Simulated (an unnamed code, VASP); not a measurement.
One calculation of PbS, two programs

```xyz
4
Lattice="4.2170 0.0000 0.0000 0.0000 4.2159 0.0000 0.0000 0.0000 28.8670" Properties=species:S:1:pos:R:3 pbc="T T T"
Pb    0.2156    0.0000   10.9310
Pb    2.3240    2.1079    8.0690
S     2.3146    2.1079   10.7274
S     0.2061    0.0000    8.2726
```

Alike in both runs: task single point; functional PBE; k mesh 4 × 4 × 1; occupations fermi-dirac, width 0.2 eV; no spin polarisation.

|  | VASP | unnamed code |
| --- | --- | --- |
| version | VASP 6.6.1 | unnamed code |
| potentials or method | VASP PAW PBE potentials, release 64 (Pb_d, S) | plane waves |
| plane-wave cutoff (eV) | 520 | 420 |
| valence electrons in the cell | 40 | 40 |

|  | VASP | unnamed code | unnamed code less VASP |
| --- | --- | --- | --- |
| rms of the force components (eV/Å) | 0.073 | 0.074 | +0.0012 |

Cost of the runs:

- unnamed code: 6.1 s of wall time on 4 threads of an Arm Neoverse N1, started by `dft run input.yaml --threads 4 --pin off --max-ram 4608MiB --backend cpu --events-out ev --progress --plain --runs-dir out`.

Each run was timed once on a host shared with other jobs, which can slow it. A run may also have computed things that aren't shown. The unnamed code was a development build.
